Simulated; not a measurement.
## Calculated coordination and 33S quadrupole coupling for Mo₃S₄ at a changed volume

Cell: a structure deposited in the COD, relaxed with PBE at fixed cell and then changed (volume scaled by 1.06, ions relaxed).

Space group R-3:H (No. 148); a = 9.3804, c = 11.0934 Å, γ = 120.00°.

| site | Wyckoff | site symmetry | x | y | z |
| --- | --- | --- | --- | --- | --- |
| Mo | 18f | 1 | 0.8257 | 0.8393 | 0.3909 |
| S7 | 6c | 3. | 0.0000 | 0.0000 | 0.2250 |
| S9 | 18f | 1 | 0.9757 | 0.6896 | 0.4177 |

One atom of each set is listed; the run and its k-mesh use a cell of 14 atoms with edges of 6.56, 6.56, 6.56 Å.

Level of theory: DFT, PBE, plane waves and PAW, scalar-relativistic, 420 eV cutoff, Γ-centred 6×6×6 k-points, Fermi–Dirac smearing 0.05 eV.

Q(33S) = -69.40 mb.

Q: Rank these S sites by |C_Q|, smallest first.
A. S9: 4 Mo at 2.45–2.46 Å
B. S7: 3 Mo at 2.42 Å

A: B (2.59 MHz, η = 0.00), A (7.24 MHz, η = 0.84).

An axis of threefold or higher order runs through S7, so V_zz lies along it and η is zero.

The run finds no gap above 0.1 eV (a metal, or nearly one), so the gradients can move by 10 % or more with the k-mesh. Without spin–orbit coupling (the program notes it for Mo) the gradients can shift by some per cent, and by up to a factor of two, as the program warns.

Run time: the run behind this (14 atoms in its input) needed 75 s (wall time) on 4 threads of Intel Xeon Platinum 8259CL (Skylake/Cascade Lake), with a peak memory of 1.3 GiB. Launch command: `dft run input.yaml --threads 4 --pin off --max-ram 8192MiB --backend cpu --events-out ev --progress --plain --runs-dir out`. The host was shared with other jobs. The program was a development build.
